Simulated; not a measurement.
This input for ZrAs (WC-type structure) was spoiled on purpose:

```yaml
crystal:
  lattice:
    - [3.688372448008, 0.0, 0.0]
    - [-1.844186224004, 3.194224238593, 0.0]
    - [0.0, 0.0, 3.517708411]
  atoms:
    - { symbol: Zr, position: [-3.700743415525e-17, 0.0, 0.0] }
    - { symbol: As, position: [0.6666666666667, 0.3333333333333, 0.5] }
basis:
  ecutwfc: 500
  ecutrho_ratio: 4
kpoints:
  mp_grid: { grid: [10, 10, 10] }
hamiltonian:
  xc: b3-lyp
scf:
  occupations: { method: gaussian, width: 0.05 }
  max_iter: 50
output:
  forces: true
  stress: true
```

Launched as:
```sh
dft run input.yaml --threads 2 --pin off --max-ram 2662MiB --backend cpu --events-out ev --progress --plain --runs-dir out
```

Problem. What is wrong with it?

Solution. An unknown functional. Against the sound input: hamiltonian.xc: "r2scan" → "b3-lyp" (the cap on iterations is only a precaution).

What the program printed:

```
Error: YAML parse error: error: line 15 column 7: hamiltonian.xc: unknown variant `b3-lyp`, expected one of `lda`, `lda-pw`, `pw92`, `pbe`, `pbesol`, `rpbe`, `revpbe`, `blyp`, `pbe0`, `revpbe0`, `b3lyp`, `b3lyp5`, `hse06`, `wpbeh`, `hiss`, `lc_wpbe`, `cam_b3lyp`, `hf`, `r2scan`, `r2scanh`, `r2scan0`, `r2scan50`
  --> <input>:15:7
   |
```

The input was refused before any iteration. Run time: 0.02 s on 2 threads of Arm Neoverse V2, on a shared host, peak memory 0.022 GiB. The run before the change (r²SCAN, 500 eV, 10×10×10 mesh) gave:

| run | P (GPa) | gap on the mesh (eV) | cell moment (μB) | largest force component (eV/Å) |
| --- | --- | --- | --- | --- |
| sound | 0.0 | metal | – | 0.000 |

The start was a prototype's sites filled with these elements. The Crystallography Open Database lists the compound in space group P63/mmc, so this is a trial structure.

Of that run: The cell is a metal with an odd number of electrons, and spin polarisation wasn't tried.
